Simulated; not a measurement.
All numbers below come from DFT PBE, scalar-relativistic, plane waves, PAW, and for the lanthanide a 4f-in-core norm-conserving potential. Settings: cutoff 690 eV, Γ-centred meshes spaced at most about 0.3 Å⁻¹, and about 0.25 Å⁻¹ or finer for metals (2π included), Gaussian smearing. No spin polarisation in the final relaxations.

These are static total energies at zero pressure.

Two forms of TbSe were relaxed alike.

A.

```
CELL_PARAMETERS angstrom
0.00000 2.89269 2.89269
2.89269 0.00000 2.89269
2.89269 2.89269 0.00000
ATOMIC_POSITIONS crystal
Tb 0.00000 0.00000 0.00000
Se 0.50000 0.50000 0.50000
```

B.

```
CELL_PARAMETERS angstrom
3.54975 0.00000 0.00000
0.00000 3.54975 0.00000
0.00000 0.00000 3.54975
ATOMIC_POSITIONS crystal
Tb 0.00000 0.00000 0.00000
Se 0.50000 0.50000 0.50000
```

Question: Which form is favoured at zero pressure, and by what margin per atom?

Answer: A is lower, by 237 meV/atom. A has the rock salt type, space group Fm-3m (No. 225), 24.2 Å³/atom and no gap on its mesh; B has the caesium chloride type, space group Pm-3m (No. 221), 22.4 Å³/atom and no gap. Counting Se atoms around Tb (those within 1.25 times the shortest such distance or 1.15 times the sum of covalent radii, 1.27 where that leaves under three), A has Tb 6 and B has Tb 8. The lower one is the more open, so pressure narrows the difference. Both come from invented guesses. The part of the Crystallography Open Database at hand lists TbSe in space group No. 225; sharing a group (Fm-3m) doesn't make a cell the listed structure.

In Fm-3m, Pm-3m an odd number of valence electrons (the lanthanide is held trivalent, its 4f shell in the core) allows no gap without spin; another valence of the lanthanide, a larger cell or a magnetic state could open one. A magnetic state wasn't ruled out in cells without spin, among them Pm-3m. Cells relaxed within their symmetry can be saddle points.

The lanthanide is trivalent by construction, without f bands, f moments or other valences.

Timing: of two of the runs behind this (PBE cell relaxation; inputs of 2 atoms), the shorter took 26 s of wall time and the longer 43 s, on one thread of Intel Xeon Platinum 8375C (Ice Lake). Launch command: `dft run input.yaml --threads 1 --pin off --max-ram 2560MiB --backend cpu --events-out ev --progress --plain --runs-dir out`. The hosts were shared with other jobs. The program was a development build.
